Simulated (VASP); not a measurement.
Set up this calculation in VASP 6.6.1, as the native input.

| Quantity | Value |
| --- | --- |
| Task | relaxation of the atoms |
| Functional | PBE |
| Dispersion | D3(BJ) |
| Potentials or basis | VASP PAW PBE potentials, release 64 (C, O, H) |
| Cutoff | 400 eV |
| k mesh | 1 × 1 × 1 |
| Occupations | gaussian, width 0.01 eV |
| Spin | no spin polarisation |
| Atoms held fixed (from 0) | [0] |
| Further INCAR settings | ALGO = Fast; EDIFF = 1e-07; ISYM = 0; IBRION = 2; EDIFFG = -0.03; NSW = 120 |

The structure of C3OH6 lies in POSCAR:

```
H6C3O
1.0
   14.3281610006      0.0000000000      0.0000000000
    0.0000000000     14.8281610006      0.0000000000
    0.0000000000      0.0000000000     15.3281610006
C O H
3 1 6
Selective dynamics
Direct
    0.5336038675      0.5511857036      0.4401811725  F F F
    0.4679342171      0.4887607311      0.4876286931  T T T
    0.4833472842      0.4639846576      0.5789683510  T T T
    0.5004604487      0.4032204045      0.5110079535  T T T
    0.6041193739      0.5434946083      0.4652593304  T T T
    0.5112084434      0.6206989978      0.4489074002  T T T
    0.5339407297      0.5356153561      0.3708429339  T T T
    0.3962299408      0.4897097974      0.4641247831  T T T
    0.4244493229      0.4479549830      0.6205898540  T T T
    0.5447063718      0.4890943838      0.6124895283  T T T
```

The input as run:

INCAR

```
  ALGO = Fast
  EDIFF = 1E-7
  EDIFFG = -0.03
  ENCUT = 400
  GGA = PE
  IBRION = 2
  ISIF = 2
  ISMEAR = 0
  ISYM = 0
  IVDW = 12
  LASPH = T
  LCHARG = F
  LREAL = F
  LWAVE = F
  NELM = 60
  NSW = 120
  PREC = Accurate
  SIGMA = 0.01
```

KPOINTS

```
k-points
0
Gamma
  1 1 1
```

Potentials or basis: VASP PAW PBE potentials, release 64 (C, O, H).

Launch:

```sh
$ cat potpaw_PBE.64/C/POTCAR potpaw_PBE.64/O/POTCAR potpaw_PBE.64/H/POTCAR > POTCAR
$ mpirun -np 4 vasp_gam > vasp.out
```

Results of the run:

```json
{"Energy gained by relaxing": "7.9 meV/atom", "Ionic steps": "14", "Gap between the frontier levels": "5.63 eV", "Dispersion energy per atom": "-0.015 eV"}
```

Run time: 12 min on 4 MPI ranks on Intel(R) Xeon(R) Platinum 8488C (Sapphire Rapids) (shared host), peak memory 0.67 GiB a rank.
